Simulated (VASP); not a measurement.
# LiF in VASP: relaxation of the atoms with PBE

Aim: the relaxation of the atoms of LiF with PBE.

All numbers are computed with VASP 6.6.1; they aren't measurements. Logs are shortened: lines on timing, memory, paths and dates and some standing lists are left out, and cuts for length are marked.

## 1. The slab as given

The cell holds a slab with vacuum, 18 atoms: a = 2.867 Å, b = 2.867 Å, c = 30.216 Å, α = 90.00°, β = 90.00°, γ = 90.00°.

The cell was built by a generator and needn't be a form met in nature.

## 2. Relaxation of the atoms, PBE

INCAR

```
SYSTEM = LiF
PREC = Accurate
ENCUT = 520
EDIFF = 1E-7
ISMEAR = 0
SIGMA = 0.03
LREAL = .False.
LASPH = .True.
NELM = 120
ALGO = Normal
ISIF = 2
LWAVE = .False.
LCHARG = .False.
LDIPOL = .True.
IDIPOL = 3
DIPOL = 0.5 0.5 0.500
GGA = PE
IBRION = 2
NSW = 90
EDIFFG = -0.01
KPAR = 4
```

KPOINTS

```
Automatic mesh
0
Gamma
  9 9 1
  0 0 0
```

POSCAR

```
LiF
1.0
    2.8666675000      0.0000000000      0.0000000000
    0.0000000000      2.8666675000      0.0000000000
    0.0000000000      0.0000000000     30.2163200000
Li F
9 9
Direct
    0.0000000000      0.0000000000      0.2316628900
    0.5000000000      0.5000000000      0.2987471700
    0.0000000000      0.0000000000      0.3658314400
    0.5000000000      0.5000000000      0.4329157200
    0.0000000000      0.0000000000      0.5000000000
    0.5000000000      0.5000000000      0.5670842800
    0.0000000000      0.0000000000      0.6341685600
    0.5000000000      0.5000000000      0.7012528300
    0.0000000000      0.0000000000      0.7683371100
    0.5000000000      0.5000000000      0.2316628900
    0.0000000000      0.0000000000      0.2987471700
    0.5000000000      0.5000000000      0.3658314400
    0.0000000000      0.0000000000      0.4329157200
    0.5000000000      0.5000000000      0.5000000000
    0.0000000000      0.0000000000      0.5670842800
    0.5000000000      0.5000000000      0.6341685600
    0.0000000000      0.0000000000      0.7012528300
    0.5000000000      0.5000000000      0.7683371100
```

Potentials or basis: VASP PAW PBE potentials, release 64 (Li_sv, F).

Run with:

```
> cat potpaw_PBE.64/Li_sv/POTCAR potpaw_PBE.64/F/POTCAR > POTCAR
> mpirun -np 4 vasp_std > vasp.out
```

OUTCAR:

```text
SYSTEM = LiF
   PREC = Accurate
   ENCUT = 520
   EDIFF = 1E-7
   ISMEAR = 0
   LREAL = .False.
   LASPH = .True.
   NELM = 120
   ISIF = 2
   GGA = PE
   IBRION = 2
   NSW = 90
   EDIFFG = -0.01

 ion  position               nearest neighbor table
   1  0.000  0.000  0.232-  10 2.03  10 2.03  10 2.03  10 2.03  11 2.03
   2  0.500  0.500  0.299-  12 2.03  11 2.03  11 2.03  11 2.03  11 2.03  10 2.03
   3  0.000  0.000  0.366-  11 2.03  12 2.03  12 2.03  12 2.03  12 2.03  13 2.03
   4  0.500  0.500  0.433-  13 2.03  13 2.03  13 2.03  13 2.03  12 2.03  14 2.03
   5  0.000  0.000  0.500-  14 2.03  14 2.03  14 2.03  14 2.03  15 2.03  13 2.03
   6  0.500  0.500  0.567-  15 2.03  15 2.03  15 2.03  15 2.03  16 2.03  14 2.03
   7  0.000  0.000  0.634-  17 2.03  16 2.03  16 2.03  16 2.03  16 2.03  15 2.03
   8  0.500  0.500  0.701-  16 2.03  17 2.03  17 2.03  17 2.03  17 2.03  18 2.03
   9  0.000  0.000  0.768-  18 2.03  18 2.03  18 2.03  18 2.03  17 2.03
  10  0.500  0.500  0.232-   1 2.03   1 2.03   1 2.03   1 2.03   2 2.03
  11  0.000  0.000  0.299-   3 2.03   2 2.03   2 2.03   2 2.03   2 2.03   1 2.03
  12  0.500  0.500  0.366-   2 2.03   3 2.03   3 2.03   3 2.03   3 2.03   4 2.03
  13  0.000  0.000  0.433-   4 2.03   4 2.03   4 2.03   4 2.03   3 2.03   5 2.03
  14  0.500  0.500  0.500-   5 2.03   5 2.03   5 2.03   5 2.03   6 2.03   4 2.03
  15  0.000  0.000  0.567-   6 2.03   6 2.03   6 2.03   6 2.03   7 2.03   5 2.03
  16  0.500  0.500  0.634-   8 2.03   7 2.03   7 2.03   7 2.03   7 2.03   6 2.03
  17  0.000  0.000  0.701-   7 2.03   8 2.03   8 2.03   8 2.03   8 2.03   9 2.03
  18  0.500  0.500  0.768-   9 2.03   9 2.03   9 2.03   9 2.03   8 2.03

  LATTYP: Found a simple tetragonal cell.
 ALAT       =     2.8666675000
 C/A-ratio  =    10.5405736801

  Lattice vectors:

 A1 = (   2.8666675000,   0.0000000000,   0.0000000000)
 A2 = (   0.0000000000,   2.8666675000,   0.0000000000)
 A3 = (   0.0000000000,   0.0000000000,  30.2163200000)

Analysis of symmetry for initial positions (statically):
=====================================================================
 Subroutine PRICEL returns:
 Original cell was already a primitive cell.

 Routine SETGRP: Setting up the symmetry group for a
 simple tetragonal supercell.

 Subroutine GETGRP returns: Found 16 space group operations
[... 180 lines left out ...]

 number of electron      89.9999925 magnetization

 Free energy of the ion-electron system (eV)
  ---------------------------------------------------
  ext. energy  EPLUGINS =         0.00000000
  ---------------------------------------------------
  free energy    TOTEN  =       -86.44452292 eV

  energy without entropy =      -86.44452292  energy(sigma->0) =      -86.44452292

------------------------ aborting loop because EDIFF is reached ----------------------------------------

  FORCE on cell =-STRESS in cart. coord.  units (eV):
  Direction    XX          YY          ZZ          XY          YZ          ZX
  --------------------------------------------------------------------------------------
  -------------------------------------------------------------------------------------
  Total       -1.2547294     -1.2547294      0.0742006      0.0000000     -0.0000000     -0.0000000
  in kB       -8.0958872     -8.0958872      0.4787640      0.0000000     -0.0000000     -0.0000000
  external PRESSURE =      -5.2376701 kB  Pullay stress =       0.0000000 kB
[... 137 lines left out ...]
  FREE ENERGIE OF THE ION-ELECTRON SYSTEM (eV)
  ---------------------------------------------------
  free  energy   TOTEN  =       -86.4645295083 eV

  energy  without entropy=      -86.4645295083  energy(sigma->0) =      -86.46452951

[... ionic steps 4 to 17 ...]

--------------------------------------- Ionic step       18  -------------------------------------------

 number of electron      89.9999939 magnetization

 dipolmoment           0.000000      0.000000     -0.000000 electrons x Angstroem

------------------------ aborting loop because EDIFF is reached ----------------------------------------

  FORCE on cell =-STRESS in cart. coord.  units (eV):
  Direction    XX          YY          ZZ          XY          YZ          ZX
  --------------------------------------------------------------------------------------
  -------------------------------------------------------------------------------------
  Total       -1.4142677     -1.4142677     -0.3638384      0.0000000      0.0000000      0.0000000
  in kB       -9.1252757     -9.1252757     -2.3475933      0.0000000      0.0000000      0.0000000
  external PRESSURE =      -6.8660482 kB  Pullay stress =       0.0000000 kB
[... 91 lines left out ...]
--------------------------------------- Ionic step       20  -------------------------------------------

 number of electron      89.9999939 magnetization

 dipolmoment           0.000000      0.000000      0.000000 electrons x Angstroem

 Free energy of the ion-electron system (eV)
  ---------------------------------------------------
  ext. energy  EPLUGINS =         0.00000000
  ---------------------------------------------------
  free energy    TOTEN  =       -86.46673098 eV

  energy without entropy =      -86.46673098  energy(sigma->0) =      -86.46673098

 E-fermi :  -3.4574     XC(G=0):  -6.3854

 val. band max:       -3.6399244956   @ k =   0.4444   0.0000   0.0000
 cond. band min:       3.1874696609   @ k =   0.0000   0.0000   0.0000
 fundamental gap:      6.8273941565
 Fermi energy:        -3.4573529989

 k-point     1 :       0.0000    0.0000    0.0000
  band No.  band energies     occupation
      1     -44.8633      2.00000
      2     -44.8632      2.00000
      3     -44.7651      2.00000
      4     -44.7602      2.00000
      5     -44.7513      2.00000
      6     -44.7397      2.00000
[... 859 lines left out ...]
     54      10.8291      0.00000
     55      10.8710      0.00000

------------------------ aborting loop because EDIFF is reached ----------------------------------------

 vacuum level on the upper side and lower side of the slab       (xc-potential included)        -0.225        -0.225

  FORCE on cell =-STRESS in cart. coord.  units (eV):
  Direction    XX          YY          ZZ          XY          YZ          ZX
  --------------------------------------------------------------------------------------
  -------------------------------------------------------------------------------------
  Total       -1.4314851     -1.4314851     -0.4064001      0.0000000      0.0000000      0.0000000
  in kB       -9.2363672     -9.2363672     -2.6222144      0.0000000      0.0000000      0.0000000
  external PRESSURE =      -7.0316496 kB  Pullay stress =       0.0000000 kB
[... 33 lines left out ...]
  FREE ENERGIE OF THE ION-ELECTRON SYSTEM (eV)
  ---------------------------------------------------
  free  energy   TOTEN  =       -86.4667309834 eV

  energy  without entropy=      -86.4667309834  energy(sigma->0) =      -86.46673098

 reached required accuracy - stopping structural energy minimisation

 vacuum level on the upper side and lower side of the slab         3.811         3.811
```

Run time: 29 min. Hardware: 4 MPI ranks of Intel Xeon Platinum 8488C (Sapphire Rapids), shared host; peak memory 0.47 GiB.

What came out:

```yaml
Free_energy: -86.4667 eV
Energy_gained_by_relaxing: 1.2 meV/atom
Ionic_steps: 20
Largest_force_after_relaxing: 0.004 eV/Å
Band_gap_on_the_k_mesh: 6.83 eV, indirect (least direct gap 6.95 eV)
```

Forces on the atoms (eV/Å):
```
Li   0.000  0.000  0.000
Li   0.000  0.000  0.000
Li   0.000  0.000  0.001
Li   0.000  0.000  0.004
Li   0.000  0.000  0.000
Li   0.000  0.000 -0.004
Li   0.000  0.000 -0.001
Li   0.000  0.000  0.000
Li   0.000  0.000  0.000
F    0.000  0.000 -0.003
F    0.000  0.000 -0.001
F    0.000  0.000 -0.001
F    0.000  0.000  0.002
F    0.000  0.000  0.000
F    0.000  0.000 -0.002
F    0.000  0.000  0.001
F    0.000  0.000  0.001
F    0.000  0.000  0.003
```

The path:
```
step  energy change (eV)  largest force (eV/Å)  pressure (GPa)
   1              0.0000                0.3170           -0.52
   2             -0.0142                0.1683           -0.54
   3             -0.0200                0.0752           -0.56
   4             -0.0206                0.0417           -0.56
   5             -0.0208                0.0297           -0.56
   6             -0.0209                0.0234           -0.56
   7             -0.0211                0.0188           -0.55
   8             -0.0211                0.0101           -0.55
   9             -0.0212                0.0141           -0.55
  10             -0.0212                0.0147           -0.56
  11             -0.0214                0.0147           -0.58
  12             -0.0216                0.0297           -0.61
  13             -0.0216                0.0280           -0.62
  14             -0.0218                0.0239           -0.63
  15             -0.0219                0.0151           -0.66
  16             -0.0219                0.0177           -0.66
  17             -0.0220                0.0137           -0.67
  18             -0.0221                0.0110           -0.69
  19             -0.0222                0.0116           -0.69
  20             -0.0222                0.0036           -0.70
```

Final structure:
```
CELL_PARAMETERS angstrom
2.86667 0.00000 0.00000
0.00000 2.86667 0.00000
0.00000 0.00000 30.21632
ATOMIC_POSITIONS crystal
Li 0.00000 0.00000 0.23166
Li 0.50000 0.50000 0.29723
Li 0.00000 0.00000 0.36502
Li 0.50000 0.50000 0.43245
Li 0.00000 0.00000 0.50000
Li 0.50000 0.50000 0.56755
Li 0.00000 0.00000 0.63498
Li 0.50000 0.50000 0.70277
Li 0.00000 0.00000 0.76834
F 0.50000 0.50000 0.22945
F 0.00000 0.00000 0.29762
F 0.50000 0.50000 0.36496
F 0.00000 0.00000 0.43247
F 0.50000 0.50000 0.50000
F 0.00000 0.00000 0.56753
F 0.50000 0.50000 0.63504
F 0.00000 0.00000 0.70238
F 0.50000 0.50000 0.77055
```

Caveat: the cutoff is under 1.25 times the usual one of these potentials, so pressure, stress and relaxed cells hold a basis-set (Pulay) error.
